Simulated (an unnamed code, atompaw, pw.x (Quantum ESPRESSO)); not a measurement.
From atom to crystal: PAW (atompaw) potential for silicon

atompaw 4.2.0.5 input, output lines left out:

```
Si 14
GGA-PBESOL scalarrelativistic loggrid 1500 logderivrange -3 5 201
3 3 0 0 0 0
3 1 2
0 0 0
c
c
v
c
v
1
2.05 1.70 1.95 1.75
y
0.05
n
y
0.2
n
custom rrkj gramschmidtortho sinc
2 0 ultrasoft
2.05
2.05
1.70
1.70
```

Atomic tests: cutoffs needed: 6 Ry and 8 Ry (the cutoffs (Ry, on a coarse ladder) from which the occupation-weighted sum of valence levels, in a spherical-Bessel basis at the reference potential, stays within 10 and 1 mRy of its value at 400 Ry); ghost test: no extra level below or beside the all-electron valence levels (s, p, d, f tested) (spherical-Bessel basis up to 400 Ry, 20 bohr box); lowest eigenvalue of the overlap operator: 0.43 (s channel).

Crystal test: diamond Si in pw.x 7.5, no spin, 9³ k-points, Fermi–Dirac smearing 0.01 Ry, cutoffs 40/400 Ry. The lattice is a test structure that the element need not adopt, and mesh and smearing are coarse.

pw.x input:

```
&control
  calculation='scf', prefix='x', pseudo_dir='./', outdir='./tmp', tstress=.true., disk_io='low'
/
&system
  ibrav=0, nat=2, ntyp=1, ecutwfc=40, ecutrho=400, nbnd=11,
  occupations='smearing', smearing='fd', degauss=0.01
/
&electrons
  conv_thr=1e-09, mixing_beta=0.4, electron_maxstep=70
/
ATOMIC_SPECIES
Si 1.0 Si.UPF
CELL_PARAMETERS angstrom
  0.00000000 2.71464380 2.71464380
  2.71464380 0.00000000 2.71464380
  2.71464380 2.71464380 0.00000000
ATOMIC_POSITIONS crystal
Si 0.0000 0.0000 0.0000
Si 0.2500 0.2500 0.2500
K_POINTS automatic
9 9 9 0 0 0
```

```bash
pw.x < Si.scf.in > Si.scf.out
```

Problem. How does the run end?

Solution. It converges; the pressure is -0.14 GPa against 0.14 GPa from all-electron LAPW.  The log shows:

```
     iteration #  1     ecut=    40.00 Ry     beta= 0.40
     negative rho (up, down):  5.829E-03 0.000E+00
     total energy              =     -91.28191252 Ry
     estimated scf accuracy    <       0.05637361 Ry
     iteration #  2     ecut=    40.00 Ry     beta= 0.40
     negative rho (up, down):  6.171E-03 0.000E+00
     total energy              =     -91.27850703 Ry
     estimated scf accuracy    <       0.01463152 Ry
     iteration #  3     ecut=    40.00 Ry     beta= 0.40
     negative rho (up, down):  6.190E-03 0.000E+00
     total energy              =     -91.27937245 Ry
     estimated scf accuracy    <       0.00025681 Ry
     iteration #  4     ecut=    40.00 Ry     beta= 0.40
     negative rho (up, down):  6.177E-03 0.000E+00
     total energy              =     -91.27939313 Ry
     estimated scf accuracy    <       0.00000269 Ry
     iteration #  5     ecut=    40.00 Ry     beta= 0.40
     negative rho (up, down):  6.146E-03 0.000E+00
     total energy              =     -91.27939390 Ry
     estimated scf accuracy    <       0.00000028 Ry
     iteration #  6     ecut=    40.00 Ry     beta= 0.40
     negative rho (up, down):  6.134E-03 0.000E+00
     total energy              =     -91.27939392 Ry
     estimated scf accuracy    <       0.00000002 Ry
     iteration #  7     ecut=    40.00 Ry     beta= 0.40
     negative rho (up, down):  6.126E-03 0.000E+00
     the Fermi energy is     6.4045 ev
!    total energy              =     -91.27939393 Ry
     estimated scf accuracy    <          8.0E-10 Ry
     smearing contrib. (-TS)   =      -0.00038156 Ry
     The total energy is F=E-TS. E is the sum of the following terms:
     one-electron contribution =       5.73483106 Ry
     hartree contribution      =       1.07208060 Ry
     xc contribution           =      -5.23353518 Ry
     ewald contribution        =     -16.80114799 Ry
     one-center paw contrib.   =     -76.05124085 Ry
     convergence has been achieved in   7 iterations
     negative rho (up, down):  6.126E-03 0.000E+00
          total   stress  (Ry/bohr**3)                   (kbar)     P=       -1.43
```

Timing: one of the runs behind this, made with atompaw, took 2.5 s of wall time on one thread of AMD EPYC 7R43. Command: `atompaw < Si.input > Si.log`. The machine was shared with other jobs.
